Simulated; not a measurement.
## Zr₂H under compression: one row to predict

The structure comes from a generated guess, relaxed at this level; another structure or a mixture of phases may lie lower.

All numbers below come from DFT PBE, scalar-relativistic, plane waves, PAW. Cutoff 420 eV, Γ-centred 8×8×8 mesh (6-atom cell), Gaussian smearing of 0.10 eV, no spin polarisation.

```cif
data_structure
_symmetry_space_group_name_H-M 'Pn-3m:1'
_symmetry_Int_Tables_number 224
_cell_length_a 4.6487
_cell_length_b 4.6487
_cell_length_c 4.6487
_cell_angle_alpha 90.000
_cell_angle_beta 90.000
_cell_angle_gamma 90.000
_cell_volume 100.46
loop_
_atom_site_label
_atom_site_type_symbol
_atom_site_symmetry_multiplicity
_atom_site_Wyckoff_symbol
_atom_site_fract_x
_atom_site_fract_y
_atom_site_fract_z
_atom_site_occupancy
Zr1 Zr 4 c 0.75000 0.25000 0.25000 1
H1 H 2 a 0.50000 0.50000 0.50000 1
```

The cell was set to several volumes, with shape and atoms relaxed at each where symmetry leaves them free. Pressure is positive in compression, and energies count from the lowest row. No row has a gap on its mesh.

```tsv
row	V (Å³/atom)	P (GPa)	ΔE (meV/atom)
1	14.734	16.56	94.6
2	15.236	11.55	50.7
3	15.739	?	?
4	16.241	3.35	5.2
5	16.743	0.00	0.0
6	17.246	-2.92	4.7
7	17.748	-5.47	17.9
8	18.418	-8.35	47.0
```

Problem. Find B = −V·ΔP/ΔV from rows 4 and 6 and from rows 1 and 2, and from the two its slope B′ and its value B0 at zero pressure.

Solution. Rows 4 and 6 give −(16.241 + 17.246)/2 × (-2.92 − (3.35))/(17.246 − 16.241) = 104.5 GPa at a mean pressure of 0.22 GPa. Rows 1 and 2 give −(14.734 + 15.236)/2 × (11.55 − (16.56))/(15.236 − 14.734) = 149.6 GPa at a mean pressure of 14.05 GPa. So B′ = (149.6 − 104.5)/(14.05 − (0.22)) = 3.26 and B0 = 104.5 − 3.26 × (0.22) = 103.8 GPa. A third-order Birch–Murnaghan fit to all the energies gives B0 = 104.0 GPa and B′ = 3.4.

Problem. Estimate the pressure and energy of row 3.

Solution. From row 5, V0 = 16.743 × (1 + (0.00)/103.8) = 16.743 Å³/atom. Murnaghan's form P = (B0/B′)·[(V0/V)^B′ − 1] gives (103.8/3.26) × [(16.743/15.739)^3.26 − 1] = 7.11 GPa; the computed pressure is 7.17 GPa, so the estimate is off by -0.06 GPa. The work of compression from row 4, with the mean of the two pressures, gives ΔE = 5.2 + (7.11 + 3.35)/2 × (16.241 − 15.739)/160.2 × 1000 = 21.6 meV/atom (1 eV/Å³ = 160.2 GPa); the computed value is 21.5 meV/atom.

All volumes keep the k mesh of the relaxed cell. A later test with randomly moved atoms came back to the same energy, though modes that don't fit the test's cell weren't probed.

Timing: 9 of the runs behind this (inputs of 6 atoms; 1 unconverged or failed) lasted 2.4 to 25 s of wall time each (median 2.9 s), on one thread of Intel Xeon 6975P-C (Granite Rapids). For example: PBE single point (7 runs), 2.4 to 3.4 s each; PBE cell relaxation, 13 s. Launch command: `dft run input.yaml --threads 1 --pin off --max-ram 2560MiB --backend cpu --events-out ev --progress --plain --runs-dir out`. This isn't a like-for-like benchmark. The hosts were shared with other jobs. The program was a development build.
